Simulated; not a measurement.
LaSc3N4 as one 8-atom ordering (Cm) on the wurtzite lattice (it has left that coordination), relaxed with r2SCAN. It is monoclinic, Cm (No. 8); a = 11.756 Å, b = 3.807 Å, c = 6.638 Å, β = 123.2° in the conventional setting, 15.54 Å³ an atom. Around Sc lie 4 N at 2.13–2.22 Å; around Sc lie 5 N at 2.04–2.40 Å; around N lie 4 Sc at 2.13–2.45 Å and 1 La at 2.45 Å; around N lie 4 Sc at 2.22–2.27 Å and 1 La at 2.71 Å; around Sc lie 5 N at 2.11–2.45 Å; around La lie 5 N at 2.29–2.71 Å; around N lie 2 Sc at 2.04–2.11 Å and 2 La at 2.29 Å; around N lie 4 Sc at 2.17–2.40 Å and 1 La at 2.47 Å.

```xyz
8
Lattice="5.8479 -1.9033 -0.5919 5.8479 1.9033 -0.5919 -3.0569 0.0000 5.8924" Properties=species:S:1:pos:R:3 pbc="T T T"
Sc   -1.0197    0.0000    1.9441
Sc    0.3770    0.0000    5.1801
N     8.8706    0.0000   -0.3606
N    -1.6102    0.0000    4.0820
Sc    3.6125    0.0000    4.4478
La    7.6294    0.0000    1.7533
N     1.6777    0.0000    3.6062
N     5.4820    0.0000    0.5426
```

3 runs of the program on this cell differ in the functional (and in the settings that go with it). Levels are in eV from each run's valence top; v1 is the last filled band, c1 the first empty one.

Run A, mean stress +1.2 GPa (compression positive):
```tsv
point	v4	v3	v2	v1	c1	c2
Γ	-1.09	-1.02	-0.63	0.00	2.46	2.98
C	-1.03	-0.70	-0.56	-0.25	1.88	2.15
Y₂	-1.12	-0.89	-0.64	-0.23	2.66	2.67
M₂	-1.24	-1.10	-1.00	-0.81	2.90	3.01
D	-0.89	-0.68	-0.28	-0.07	2.59	2.85
A	-1.31	-1.18	-0.97	-0.73	2.92	2.98
```

Run B, mean stress -1.0 GPa (compression positive):
```tsv
point	v4	v3	v2	v1	c1	c2
Γ	-1.30	-1.21	-0.76	0.00	4.18	4.98
C	-1.24	-0.85	-0.63	-0.31	3.57	3.87
Y₂	-1.31	-1.12	-0.72	-0.31	4.46	4.61
M₂	-1.45	-1.23	-1.16	-0.99	4.77	5.01
D	-1.07	-0.82	-0.32	-0.12	4.38	4.77
A	-1.53	-1.35	-1.17	-0.82	4.81	5.06
```

Run C, mean stress 0.0 GPa (compression positive):
```tsv
point	v4	v3	v2	v1	c1	c2
Γ	-1.15	-1.07	-0.66	-0.02	2.82	3.36
C	-1.09	-0.72	-0.57	-0.26	2.18	2.44
Y₂	-1.17	-0.95	-0.68	-0.23	2.96	3.03
M₂	-1.31	-1.15	-1.05	-0.86	3.24	3.39
D	-0.94	-0.73	-0.29	-0.07	2.90	3.20
A	-1.37	-1.24	-1.01	-0.75	3.27	3.36
```

Q: Match the runs to PBE, r2SCAN, PBE0.

A: A is PBE, B is PBE0, C is r2SCAN. In order of the gap: PBE 1.85, r2SCAN 2.14, PBE0 3.52 eV. The stress vanishes for r2SCAN, which relaxed the cell.

Spin-unpolarised throughout. Whether this structure exists isn't addressed.

The runs are scalar-relativistic, without spin-orbit coupling.

The program warns that its thresholds are loose for a hybrid's stress.

The meshes of the hybrids are coarse, so their gaps aren't converged to the digits shown.

Wall times with 8 atoms in the input: PBE band structure, 23 s; r2SCAN single point, 49 s; r2SCAN relaxation, 2 min; PBE relaxation, 2.3 min; PBE0 single point, 3.6 min. They ran on 4 threads of Arm Neoverse V1. Launch command: `dft run input.yaml --threads 4 --pin off --max-ram 6451MiB --backend cpu --events-out ev --progress --plain --runs-dir out`. Each time covers all that its run computed. The hosts were shared, so the times are rough. The program was a development build.
